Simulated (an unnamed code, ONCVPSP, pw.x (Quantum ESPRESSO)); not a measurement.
molybdenum: does the ONCV potential hold in the solid?

* Element: molybdenum
* Generator: ONCVPSP 4.0.1.1 (patched build)
* Type: optimised norm-conserving Vanderbilt (ONCV)
* Functional: PBE
* Relativity: scalar-relativistic
* Frozen core: [Ar] 3d10
* Valence charge: 14
* Reference configuration: 4s2 4p6 4d5 5s1
* Partial waves: 4s+5s: rc 1.80 bohr, ncon 4, nbas 7, qcut 5.5 1/bohr, 2 projectors; 4p: rc 1.70 bohr, ncon 5, nbas 8, qcut 7.6 1/bohr, 2 projectors, debl 2.7 Ha; 4d: rc 1.75 bohr, ncon 4, nbas 7, qcut 5.4 1/bohr, 2 projectors, debl 4 Ha
* Local potential: polynomial inside 1.60 bohr (lpopt 5, dvloc0 4 Ha)
* Core correction: none

Atomic tests: cutoffs needed: 26 Ha and 52 Ha (the cutoffs (Ha) at which the residual kinetic energy of the hardest occupied pseudo-wave falls to 1 and 0.1 mHa per electron); ghost test: no bound ghost flagged; no localised positive-energy state flagged; largest excitation error: +3.6 meV (all-electron minus pseudo) for 4s2 4p6 4d3 5s0, out of 4 test configurations.

Crystal test: fcc Mo in pw.x 7.5, no spin, 14³ k-points, Fermi–Dirac smearing 0.01 Ry, cutoffs 125/500 Ry. The reference is all-electron LAPW (unnamed code) with the same functional, mesh and smearing; V0 and B0 come from Birch–Murnaghan fits to the pressures at five volumes. Errors are pseudo minus all-electron; Δ is the rms difference of the E(V) curves that follow from these fits, minima aligned, over ±6 % about the mean V0. Mesh and smearing are coarse, so the numbers serve the comparison and aren't converged zero-temperature values; the lattice is a test structure that the element need not adopt.

All-electron: a0 = 4.005 Å (V0 = 16.06 Å³/atom), B0 = 235.3 GPa.

Question: How far does the potential miss the all-electron equation of state?

Answer: mean pressure error (GPa): +1.14; a0 (Å): 4.011; a0 error (%): +0.16; B0 error (%): +0.4; Δ (meV/atom): 3.9.

| V (Å³/atom) | P all-electron (GPa) | P pseudo (GPa) |
| --- | --- | --- |
| 15.226 | 13.93 | 15.36 |
| 15.626 | 6.76 | 8.03 |
| 16.027 | 0.44 | 1.56 |
| 16.428 | -5.13 | -4.14 |
| 16.828 | -10.04 | -9.17 |

Question: At the middle volume, how do free energy and pressure move when the wave cutoff is lowered (ecutrho kept at four times it)?

Answer:

```
cutoff (Ry)  shift of F (meV/atom)  shift of P (GPa)
         56                 +100.9             -2.36
         75                  +68.6             -0.20
        100                  +19.8             -1.03
```

Input at the middle volume:

```
&control
  calculation='scf', prefix='x', pseudo_dir='./', outdir='./tmp', tstress=.true., disk_io='none'
/
&system
  ibrav=0, nat=1, ntyp=1, ecutwfc=125, ecutrho=500, nbnd=15,
  occupations='smearing', smearing='fd', degauss=0.01
/
&electrons
  conv_thr=1e-09, mixing_beta=0.4, electron_maxstep=70
/
ATOMIC_SPECIES
Mo 1.0 Mo.UPF
CELL_PARAMETERS angstrom
  0.00000000 2.00112437 2.00112437
  2.00112437 0.00000000 2.00112437
  2.00112437 2.00112437 0.00000000
ATOMIC_POSITIONS crystal
Mo 0.0000 0.0000 0.0000
K_POINTS automatic
14 14 14 0 0 0
```

```bash
pw.x < Mo.scf.in > Mo.scf.out
```

Lines of the output:

```
Message from routine setup:
     using ibrav=0 with symmetry is DISCOURAGED, use correct ibrav instead
     lattice parameter (alat)  =       5.3480  a.u.
     unit-cell volume          =     108.1556 (a.u.)^3
     number of electrons       =        14.00
     number of Kohn-Sham states=           15
     kinetic-energy cutoff     =     125.0000  Ry
     charge density cutoff     =     500.0000  Ry
     scf convergence threshold =      1.0E-09
     Exchange-correlation= PBE
     number of k points=   104  Fermi-Dirac smearing, width (Ry)=  0.0100
     iteration #  1     ecut=   125.00 Ry     beta= 0.40
     total energy              =    -136.97898925 Ry
     estimated scf accuracy    <       0.11609157 Ry
     iteration #  2     ecut=   125.00 Ry     beta= 0.40
     total energy              =    -136.98603636 Ry
     estimated scf accuracy    <       0.01068053 Ry
     iteration #  3     ecut=   125.00 Ry     beta= 0.40
     total energy              =    -136.98724025 Ry
     estimated scf accuracy    <       0.00085344 Ry
     iteration #  4     ecut=   125.00 Ry     beta= 0.40
     total energy              =    -136.98727715 Ry
     estimated scf accuracy    <       0.00003294 Ry
     iteration #  5     ecut=   125.00 Ry     beta= 0.40
     total energy              =    -136.98728436 Ry
     estimated scf accuracy    <       0.00000059 Ry
     iteration #  6     ecut=   125.00 Ry     beta= 0.40
     total energy              =    -136.98728444 Ry
     estimated scf accuracy    <       0.00000002 Ry
     iteration #  7     ecut=   125.00 Ry     beta= 0.40
     total energy              =    -136.98728444 Ry
     estimated scf accuracy    <       0.00000001 Ry
     iteration #  8     ecut=   125.00 Ry     beta= 0.40
     the Fermi energy is    20.2957 ev
!    total energy              =    -136.98728444 Ry
     estimated scf accuracy    <          3.5E-11 Ry
     smearing contrib. (-TS)   =      -0.00578507 Ry
     The total energy is F=E-TS. E is the sum of the following terms:
     one-electron contribution =     -21.10512155 Ry
     hartree contribution      =      18.62796969 Ry
     xc contribution           =     -15.68712305 Ry
     ewald contribution        =    -118.81722445 Ry
     convergence has been achieved in   8 iterations
          total   stress  (Ry/bohr**3)                   (kbar)     P=       15.60
     Message from routine punch:
     Nothing written, as per user request (disk_io='none')
```

The run at the middle volume (104 k-points, 8 iterations) took about 86 s on one core of a shared host (Neoverse-N1, 64 threads, 124 GiB, load 61).
